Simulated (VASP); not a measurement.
# Ca3B2 (P2/m) in VASP: single point with PBE

Aim: the single point of Ca3B2 with PBE.

Program: VASP 6.6.1. These are calculated values, not measurements. Logs are shortened: lines on timing, memory, paths and dates and some standing lists are left out, and cuts for length are marked.

### 1 The cell of the first run

It takes space group P2/m (No. 10, monoclinic). Conventional cell: a = 5.342 Å, b = 3.642 Å, c = 7.045 Å, α = 90.00°, β = 99.54°, γ = 90.00°. Ca (site symmetry m) has 3 B at 2.64 to 2.85 Å as nearest neighbours. Ca (site symmetry 2/m) is surrounded by 2 B at 2.86 Å. B (site symmetry m) is surrounded by 1 B at 1.60 Å.

The cell was built by a generator and needn't be a form met in nature.

### 2 Single point, PBE (cell x2)

The input, INCAR:

```
SYSTEM = Ca3B2
ALGO     = Fast           ! electronic algorithm
EDIFF    = 1E-7           ! SCF threshold, eV
ENCUT    = 520            ! plane-wave cutoff, eV
GGA      = PE             ! functional
ISIF     = 2              ! what is computed and relaxed
ISMEAR   = 0              ! smearing method
LASPH    = .TRUE.         ! aspherical terms in the spheres
LCHARG   = .FALSE.        ! write CHGCAR
LREAL    = .FALSE.        ! projectors in reciprocal space
LWAVE    = .FALSE.        ! write WAVECAR
NBANDS   = 47             ! bands
NELM     = 100            ! most SCF steps
PREC     = Accurate       ! precision mode
SIGMA    = 0.2            ! smearing width, eV
```

The input, KPOINTS:

```
k-points
0
G
  6 4 2
  0 0 0
```

The input, POSCAR:

```
Ca3B2
1.0
    0.0000000000      3.6415606568      0.0000000000
   -1.1619955876      0.0000000000      6.9480186813
   10.6841560835      0.0000000000     -0.0084423062
Ca B
6 4
Direct
    0.0000000000      0.7159895256      0.4713419900
    0.0000000000      0.7159895256      0.9713419900
    0.0000000000      0.0000000000      0.2500000000
    1.0000000000      0.0000000000      0.7500000000
    0.0000000000      0.2840104744      0.0286580100
    0.0000000000      0.2840104744      0.5286580100
    0.0000000000      0.5879101388      0.2109260260
    1.0000000000      0.5879101388      0.7109260260
    0.0000000000      0.4120898612      0.2890739740
    0.0000000000      0.4120898612      0.7890739740
```

Potentials or basis: VASP PAW PBE potentials, release 64 (Ca_sv, B).

Launch:

```
$ cat potpaw_PBE.64/Ca_sv/POTCAR potpaw_PBE.64/B/POTCAR > POTCAR
$ mpirun -np 1 vasp_std > vasp.out
```

OUTCAR:

```text
SYSTEM = Ca3B2
   EDIFF = 1E-7
   ENCUT = 520
   GGA = PE
   ISIF = 2
   ISMEAR = 0
   LASPH = .TRUE.
   LREAL = .FALSE.
   NELM = 100
   PREC = Accurate

 ion  position               nearest neighbor table
   1  0.000  0.716  0.471-   9 2.64
   2  0.000  0.716  0.971-  10 2.64
   3  0.000  0.000  0.250-
   4  0.000  0.000  0.750-
   5  0.000  0.284  0.029-   7 2.64
   6  0.000  0.284  0.529-   8 2.64
   7  0.000  0.588  0.211-   9 1.60   5 2.64
   8  0.000  0.588  0.711-  10 1.60   6 2.64
   9  0.000  0.412  0.289-   7 1.60   1 2.64
  10  0.000  0.412  0.789-   8 1.60   2 2.64

  LATTYP: Found a simple monoclinic cell.
 ALAT       =     7.0445154085
 B/A-ratio  =     0.5169355798
 C/A-ratio  =     1.5166635033
 COS(beta)  =    -0.1657296884

  Lattice vectors:

 A1 = (  -1.1619955876,   0.0000000000,   6.9480186813)
 A2 = (   0.0000000000,  -3.6415606568,   0.0000000000)
 A3 = (  10.6841560835,   0.0000000000,  -0.0084423062)

Analysis of symmetry for initial positions (statically):
=====================================================================
 Subroutine PRICEL returns following result:

  LATTYP: Found a simple monoclinic cell.
 ALAT       =     5.3420797095
 B/A-ratio  =     0.6816747138
 C/A-ratio  =     1.3186840691
 COS(beta)  =    -0.1657296884

  Lattice vectors:

 A1 = (   5.3420780417,   0.0000000000,  -0.0042211531)
 A2 = (   0.0000000000,   3.6415606568,   0.0000000000)
 A3 = (  -1.1619955876,   0.0000000000,   6.9480186813)

   2 primitive cells build up your supercell.

 Routine SETGRP: Setting up the symmetry group for a
 simple monoclinic supercell.

 Subroutine GETGRP returns: Found  4 space group operations
 (whereof  4 operations were pure point group operations)
 out of a pool of  4 trial point group operations.

The static configuration has the point symmetry C_2h.

Analysis of symmetry for dynamics (positions and initial velocities):
=====================================================================
 Subroutine PRICEL returns following result:

  LATTYP: Found a simple monoclinic cell.
 ALAT       =     5.3420797095
 B/A-ratio  =     0.6816747138
 C/A-ratio  =     1.3186840691
 COS(beta)  =    -0.1657296884

  Lattice vectors:

 A1 = (   5.3420780417,   0.0000000000,  -0.0042211531)
 A2 = (   0.0000000000,   3.6415606568,   0.0000000000)
 A3 = (  -1.1619955876,   0.0000000000,   6.9480186813)

   2 primitive cells build up your supercell.

 Routine SETGRP: Setting up the symmetry group for a
 simple monoclinic supercell.

 Subroutine GETGRP returns: Found  4 space group operations
 (whereof  4 operations were pure point group operations)
 out of a pool of  4 trial point group operations.

The dynamic configuration has the point symmetry C_2h.

 Subroutine INISYM returns: Found  4 space group operations
 (whereof  4 operations are pure point group operations),
 and found     2 'primitive' translations

----------------------------------------------------------------------------------------

                                     Primitive cell

  volume of cell :     135.1454

  direct lattice vectors                    reciprocal lattice vectors
     5.342078042  0.000000000 -0.004221153     0.187217813  0.000000000  0.031310548
     0.000000000  3.641560657  0.000000000     0.000000000  0.274607536  0.000000000
    -1.161995588  0.000000000  6.948018681     0.000113741  0.000000000  0.143944945

  length of vectors
     5.342079709  3.641560657  7.044515409     0.189817965  0.274607536  0.143944990

  position of ions in fractional coordinates (direct lattice)
     0.942683980  0.000000000  0.715989526
     0.500000000  0.000000000  0.000000000
     0.057316020  0.000000000  0.284010474
     0.421852052  0.000000000  0.587910139
     0.578147948  0.000000000  0.412089861

  ion indices of the primitive-cell ions
   primitive index   ion index
                 1           1
                 2           3
                 3           6
                 4           8
                 5           9

----------------------------------------------------------------------------------------

 KPOINTS: k-points

Automatic generation of k-mesh.
 Grid dimensions read from file:
 generate k-points for:    6    4    2

 Generating k-lattice:

  Cartesian coordinates                     Fractional coordinates (reciprocal lattice)
     0.000000000  0.045767923  0.000000000     0.166666667  0.000000000  0.000000000
     0.000028435  0.000000000  0.035986236     0.000000000  0.250000000  0.000000000
     0.046804453  0.000000000  0.007827637     0.000000000  0.000000000  0.500000000

  Length of vectors
     0.045767923  0.035986247  0.047454491

  Shift w.r.t. Gamma in fractional coordinates (k-lattice)
     0.000000000  0.000000000  0.000000000

 Subroutine IBZKPT returns following result:
 ===========================================

 Found     24 irreducible k-points:

 Following reciprocal coordinates:
            Coordinates               Weight
  0.000000  0.000000  0.000000      1.000000
  0.166667  0.000000  0.000000      2.000000
  0.333333  0.000000  0.000000      2.000000
  0.500000  0.000000  0.000000      1.000000
  0.000000  0.250000  0.000000      2.000000
  0.166667  0.250000  0.000000      4.000000
[... 16 lines left out ...]
  0.333333  0.500000  0.500000      2.000000
  0.500000  0.500000  0.500000      1.000000
   k-points           NKPTS =     24   k-points in BZ     NKDIM =     24   number of bands    NBANDS=     47
   number of dos      NEDOS =    301   number of ions     NIONS =     10
   total plane-waves  NPLWV = 120960
   dimension x,y,z NGX =    28 NGY =   54 NGZ =   80
   dimension x,y,z NGXF=    56 NGYF=  108 NGZF=  160
   ions per type =               6   4
   NGX,Y,Z   is equivalent  to a cutoff of  12.78, 12.74, 12.45 a.u.
   NGXF,Y,Z  is equivalent  to a cutoff of  25.57, 25.49, 24.90 a.u.
 SYSTEM =  Ca3B2
   PREC   = accura    normal or accurate (medium, high low for compatibility)
   ISTART =      0    job   : 0-new  1-cont  2-samecut
   ICHARG =      2    charge: 1-file 2-atom 10-const
   ISPIN  =      1    spin polarized calculation?
   LNONCOLLINEAR =      F non collinear calculations
   LSORBIT =      F    spin-orbit coupling
   LASPH  =      T    aspherical Exc in radial PAW
   ENCUT  =  520.0 eV  38.22 Ry    6.18 a.u.   6.77 13.10 19.87*2*pi/ulx,y,z
   NELM   =    100;   NELMIN=  2; NELMDL= -5     # of ELM steps
   EDIFF  = 0.1E-06   stopping-criterion for ELM
   LREAL  =      F    real-space projection
   EDIFFG = 0.1E-05   stopping-criterion for IOM
   NSW    =      0    number of steps for IOM
   IBRION =     -1    ionic relax: 0-MD 1-quasi-New 2-CG
   NFREE  =      0    steps in history (QN), initial steepest desc. (CG)
   ISIF   =      2    stress and relaxation
   ISYM   =      2    0-nonsym 1-usesym 2-fastsym
   POTIM  = 0.5000    time-step for ionic-motion
   TEBEG  =    0.0;   TEEND  =   0.0 temperature during run
   PSTRESS=    0.0 pullay stress
   NELECT =      72.0000    total number of electrons
   NUPDOWN=      -1.0000    fix difference up-down
   EMIN   =  10.00;   EMAX   =-10.00  energy-range for DOS
   EFERMI =   0.00;   METHOD = LEGACY
   ISMEAR =     0;   SIGMA  =   0.20  broadening in eV -4-tet -1-fermi 0-gaus
   EFERMI_NEDOS =   21; number of points for ismear=-14 and -15
   IALGO  =     68    algorithm
   IMIX   =      4    mixing-type and parameters
     AMIX     =   0.40;   BMIX     =  1.00
     AMIX_MAG =   1.60;   BMIX_MAG =  1.00
  volume/ion in A,a.u.               =      27.03       182.40
  Fermi-wavevector in a.u.,A,eV,Ry     =   1.053356  1.990554 15.096467  1.109559
  Thomas-Fermi vector in A             =   2.188475
   LORBIT       =      0    0 simple, 1 ext, 2 COOP (PROOUT), +10 PAW based schemes
   GGA     = PE    functional components
   LHFCALC =     F    Hartree Fock is set to
   AEXX    =    0.0000 exact exchange contribution
   IVDW    =     0    specifies the selected vdW correction
   LEPSILON=     F    determine dielectric tensor
   LRPA    =     F    only Hartree local field effects (RPA)
 non-spin polarized calculation
 RMM-DIIS sequential band-by-band and
 Gauss-broadening in eV      SIGMA  =   0.20
  energy-cutoff  :      520.00
  volume of cell :      270.29
 maximum number of plane-waves:      7316
 NGX is ok and might be reduce to    28
   NGX = 13   NGY = 27   NGZ = 39

 number of electron      72.0000009 magnetization

 Free energy of the ion-electron system (eV)
  ---------------------------------------------------
  ext. energy  EPLUGINS =         0.00000000
  ---------------------------------------------------
  free energy    TOTEN  =       -31.54538134 eV

  energy without entropy =      -31.39528396  energy(sigma->0) =      -31.47033265

 E-fermi :   2.1190     XC(G=0):  -8.2886

 val. band max:        2.0998316689   @ k =   0.1667  -0.0000   0.5000
 cond. band min:       2.1224383379   @ k =   0.0000   0.2500   0.0000
 fundamental gap:      0.0226066690
 Fermi energy:         2.1190141313

 k-point     1 :       0.0000    0.0000    0.0000
  band No.  band energies     occupation
      1     -39.5798      2.00000
      2     -39.5777      2.00000
      3     -39.2684      2.00000
      4     -39.2663      2.00000
      5     -39.2389      2.00000
      6     -39.2388      2.00000
[... 39 lines left out ...]
     46       3.8959      0.00000
     47       4.1519      0.00000

 k-point     2 :       0.1667    0.0000    0.0000
  band No.  band energies     occupation
      1     -39.5768      2.00000
      2     -39.5748      2.00000
      3     -39.2654      2.00000
      4     -39.2633      2.00000
      5     -39.2360      2.00000
      6     -39.2360      2.00000
[... 1092 lines left out ...]
 k-point    24 :       0.5000    0.5000    0.5000
  band No.  band energies     occupation
      1     -39.5671      2.00000
      2     -39.5671      2.00000
      3     -39.2543      2.00000
      4     -39.2543      2.00000
      5     -39.2286      2.00000
      6     -39.2286      2.00000
[... 39 lines left out ...]
     46       4.2243      0.00000
     47       4.2506      0.00000

------------------------ aborting loop because EDIFF is reached ----------------------------------------

  FORCE on cell =-STRESS in cart. coord.  units (eV):
  Direction    XX          YY          ZZ          XY          YZ          ZX
  --------------------------------------------------------------------------------------
  -------------------------------------------------------------------------------------
  Total        0.4142819     -0.2069081      0.4842866      0.0000000      0.0000000      0.0895914
  in kB        2.4556992     -1.2264695      2.8706598      0.0000000      0.0000000      0.5310627
  external PRESSURE =       1.3666298 kB  Pullay stress =       0.0000000 kB

 VOLUME and BASIS-vectors are now :
 -----------------------------------------------------------------------------
  energy-cutoff  :      520.00
  volume of cell :      270.29
      direct lattice vectors                 reciprocal lattice vectors
     0.000000000  3.641560657  0.000000000     0.000000000  0.274607536  0.000000000
    -1.161995588  0.000000000  6.948018681     0.000113741  0.000000000  0.143944945
    10.684156083  0.000000000 -0.008442306     0.093608906  0.000000000  0.015655274

 POSITION                                       TOTAL-FORCE (eV/Angst)
 -----------------------------------------------------------------------------------
      4.20391      0.00000      4.97073         0.015396     -0.000000      0.026407
      9.54599      0.00000      4.96651         0.015396     -0.000000      0.026407
      2.67104      0.00000     -0.00211         0.000000     -0.000000     -0.000000
      8.01312      0.00000     -0.00633         0.000000     -0.000000     -0.000000
     -0.02383      0.00000      1.97307        -0.015396     -0.000000     -0.026407
      5.31825      0.00000      1.96885        -0.015396     -0.000000     -0.026407
      1.57042      0.00000      4.08303        -0.006331      0.000000      0.033561
      6.91250      0.00000      4.07881        -0.006331      0.000000      0.033561
      2.60966      0.00000      2.86077         0.006331      0.000000     -0.033561
      7.95174      0.00000      2.85655         0.006331      0.000000     -0.033561
 -----------------------------------------------------------------------------------
    total drift:                                0.000000     -0.000000      0.000000

  FREE ENERGIE OF THE ION-ELECTRON SYSTEM (eV)
  ---------------------------------------------------
  free  energy   TOTEN  =       -31.5453813450 eV

  energy  without entropy=      -31.3952839648  energy(sigma->0) =      -31.47033265
```

It took 14 min on 1 thread of Intel Xeon Platinum 8259CL at 2.50GHz (Skylake/Cascade Lake), shared host; peak memory 0.47 GiB.

What came out:

- Free energy: -31.5454 eV
- Pressure: 0.1 GPa
- Largest force: 0.034 eV/Å
- Band gap on the k mesh: none (metal or under the smearing width)

Forces on the atoms (eV/Å):
```
Ca   0.015  0.000  0.026
Ca   0.015  0.000  0.026
Ca   0.000  0.000  0.000
Ca   0.000  0.000  0.000
Ca  -0.015  0.000 -0.026
Ca  -0.015  0.000 -0.026
B   -0.006  0.000  0.034
B   -0.006  0.000  0.034
B    0.006  0.000 -0.034
B    0.006  0.000 -0.034
```

Levels at points of the mesh, in eV from the Fermi level:
| k point | band 33 | band 34 | band 35 | band 36 | band 37 | band 38 | band 39 | band 40 |
| --- | --- | --- | --- | --- | --- | --- | --- | --- |
| (0.00, 0.00, 0.00) | -0.78 | -0.69 | -0.56 | -0.30 | 0.71 | 0.90 | 0.90 | 1.04 |
| (0.50, 0.00, 0.00) | -1.11 | -1.01 | -0.37 | -0.25 | -0.09 | 0.20 | 0.37 | 0.38 |
| (0.00, 0.50, 0.00) | -1.12 | -0.88 | -0.28 | 0.40 | 0.79 | 0.81 | 0.81 | 0.97 |
| (0.50, 0.50, 0.00) | -0.68 | -0.47 | -0.43 | -0.35 | -0.28 | 0.33 | 0.67 | 1.06 |
| (0.00, 0.00, 0.50) | -0.85 | -0.85 | -0.33 | -0.33 | 0.76 | 0.76 | 0.96 | 0.96 |
| (0.50, 0.00, 0.50) | -0.74 | -0.74 | -0.25 | -0.25 | 0.01 | 0.01 | 0.61 | 0.61 |
| (0.00, 0.50, 0.50) | -1.09 | -1.09 | 0.25 | 0.25 | 0.50 | 0.50 | 0.89 | 0.89 |
| (0.50, 0.50, 0.50) | -0.47 | -0.47 | -0.36 | -0.36 | 0.18 | 0.18 | 0.50 | 0.50 |
